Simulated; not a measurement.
## Polymorphs of La5N

Computed with DFT PBE, scalar-relativistic, plane waves, PAW. Settings: cutoff 420 eV, Γ-centred meshes spaced at most about 0.3 Å⁻¹, and about 0.25 Å⁻¹ or finer for metals (2π included), Gaussian smearing. No spin polarisation.

The zero of energy is the elements' standard structures at the same level (N₂ as a molecule); no fitted shifts are applied.

These are static total energies at zero pressure. The comparison covers the computed candidates alone. The k mesh leaves some 4 meV/atom of noise in the energy of each metallic cell.

Invented guesses were relaxed alike, and ends that match in structure were merged. ΔE counts from the first row. Coordination counts La atoms around N (those within 1.25 times the shortest such distance or 1.15 times the sum of covalent radii, 1.27 where that leaves under three; a plus sign parts nearer from farther groups; the shortest distance is added where it exceeds 1.18 times the sum of covalent radii). The ends were matched against large subsets of the Crystallography Open Database and the Materials Project, so a missing match doesn't prove that a structure is unreported.

| # | reached from | type and space group | atoms | Å³/atom | coordination | ΔE (meV/atom) | gap on mesh (eV) | in databases |
| --- | --- | --- | --- | --- | --- | --- | --- | --- |
| 1 | a cell proposed by chemical analogy | P-3m1 (No. 164) | 12 | 31.3 | N 3+3 | 0 | 0.00 | no match |
| 2 | a cell proposed by chemical analogy | I4/m (No. 87) | 6 | 32.0 | N 6 | 15 | 0.00 | no match |
| 3 | a cell proposed by chemical analogy | R-3m (No. 166) | 6 | 31.7 | N 6 | 16 | 0.00 | no match |
| 4 | a cell proposed by chemical analogy | I4/mmm (No. 139) | 6 | 31.2 | N 2+4 | 20 | 0.00 | no match |
| 5 | a cell proposed by chemical analogy | P-3m1 (No. 164) | 6 | 31.6 | N 6 | 26 | 0.00 | no match |
| 6 | random cell | F-43m (No. 216) | 6 | 41.5 | N 4 | 666 | 0.00 | no match |
| 7 | random cell | P6/mmm (No. 191) | 6 | 50.4 | N 2+6 | 819 | 0.00 | no match |
| 8 | random cell | P6/mmm (No. 191) | 6 | 27.4 | N 14 from 3.4 Å | 1086 | 0.00 | no match |
| 9 | ZrCu5 type (F-43m) | F-43m (No. 216) | 6 | 32.1 | N 16 from 3.8 Å | 1497 | 0.00 | no match |
| 10 | TbRh5 type (P6/mmm) | P6/mmm (No. 191) | 6 | 33.6 | N 6+12 from 3.5 Å | 1683 | 0.00 | no match |

The lowest: Space group P-3m1 (No. 164), trigonal, a = 3.734 Å, c = 31.097 Å. Around La on a site of symmetry -3m lie 6 N at 2.72 Å and 12 La at 3.62–3.73 Å; around La on a site of symmetry 3m lie 3 N at 2.49 Å, 9 La at 3.62–3.73 Å and 3 La at 4.22 Å; around La on a second site of symmetry 3m lie 12 La at 3.63–3.76 Å; La on a third site of symmetry 3m is surrounded by 12 La at 3.69–3.76 Å; N has 3 La at 2.49 Å and 3 La at 2.72 Å; 2 more sites not described. Its energy over the elements is −0.44 eV/atom. A negative formation energy is needed for stability but isn't enough: competing phases decide. An observed structure of this formula, if there is one, may be missing.

```cif
data_structure
_symmetry_space_group_name_H-M 'P-3m1'
_symmetry_Int_Tables_number 164
_cell_length_a 3.7342
_cell_length_b 3.7342
_cell_length_c 31.0971
_cell_angle_alpha 90.000
_cell_angle_beta 90.000
_cell_angle_gamma 120.000
_cell_volume 375.54
loop_
_atom_site_label
_atom_site_type_symbol
_atom_site_symmetry_multiplicity
_atom_site_Wyckoff_symbol
_atom_site_fract_x
_atom_site_fract_y
_atom_site_fract_z
_atom_site_occupancy
La1 La 1 a 0.00000 0.00000 0.00000 1
La2 La 2 d 0.66667 0.33333 0.90638 1
La3 La 2 c 0.00000 0.00000 0.69556 1
La4 La 2 d 0.66667 0.33333 0.59641 1
La5 La 1 b 0.00000 0.00000 0.50000 1
La6 La 2 d 0.66667 0.33333 0.21045 1
N1 N 2 d 0.66667 0.33333 0.05343 1
```

The second: Space group I4/m (No. 87), tetragonal, a = 8.513 Å, c = 5.302 Å. La on a site of symmetry m has 1 N at 2.49 Å and 12 La at 3.52–4.09 Å; around La on a site of symmetry 4/m lie 2 N at 2.65 Å, 8 La at 3.63 Å and 4 La at 3.96 Å; around N lie 4 La at 2.49 Å and 2 La at 2.65 Å. Counting La atoms around N, the first has N 3+3 and the second has N 6. Cells relaxed within their symmetry can be saddle points.

```
La N
1.0
    -4.25655    4.25655    2.65093
     4.25655   -4.25655    2.65093
     4.25655    4.25655   -2.65093
La N
5 1
Direct
  0.72247 0.90914 0.63161
  0.09086 0.72247 0.81334
  0.90914 0.27753 0.18666
  0.27753 0.09086 0.36839
  0.50000 0.50000 0.00000
  0.00000 0.00000 0.00000
```

Some types were kept out of the candidates beforehand, so the set may lack a known form.
